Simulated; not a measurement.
Two states of Ba₂CoWO₆

```
Ba Co O W
1.0
     0.17527    3.97145    4.09549
     4.07730    0.08226    4.18849
     4.20790    4.19505   -0.04834
Ba Co O W
2 1 6 1
Direct
  0.25149 0.22195 0.25026
  0.78072 0.74500 0.74509
  0.98967 0.00796 0.00061
  0.76670 0.23426 0.26528
  0.26052 0.76741 0.27100
  0.26559 0.73669 0.73361
  0.76200 0.24698 0.74241
  0.22922 0.27784 0.71857
  0.74562 0.73174 0.24950
  0.51366 0.47619 0.49607
```

Level: PBE, with U = 3.81 eV and J = 0.61 eV on Co d, U = 1.97 eV and J = 0.76 eV on W d (all-electron-ortho-atomic projectors); 420 eV; 4×4×4 (shifted by 0.5, 0, 0.5 steps) mesh; gaussian occupations (width 0.0225 eV); the program, fixed geometry.

State A: Co3 up (collinear spin). State B: no moments (no spin polarisation).

Question: Compare the two self-consistent states.

Answer: State A is lower by 206.0 meV an atom at zero smearing.

| state | free energy (meV/atom) | largest moment in a small sphere (μB) | net moment (μB/cell) | gap on mesh (eV) | pressure (GPa) | largest force (eV/Å) |
| --- | --- | --- | --- | --- | --- | --- |
| A | 0.0 | 2.52 | 3.00 | 1.81 | 0.1 | 2.77 |
| B | 206.0 | 0.00 | 0.00 | metal | -3.8 | 2.74 |

Origin: a strained cell with displaced atoms, so it need not be a known compound. Caveats: an odd or shifted mesh can miss the band edges, so this level's true gap may be smaller; no spin-orbit coupling, which can shift this gap by tenths of an eV; atoms or cell far from equilibrium; gaps of Fe, Co and Ni magnets come out low on these datasets; odd electron count without spin polarisation, so a magnetic state may lie lower; the Fermi level lies in a narrow band between gaps, which spin or distortion may split; the k mesh is coarse if the cell is a metal.

Of two timed runs behind this (inputs of 10 atoms), the shorter took 60 s of wall time and the longer 90 s, on 2 threads (processor not recorded). The program was a development build.
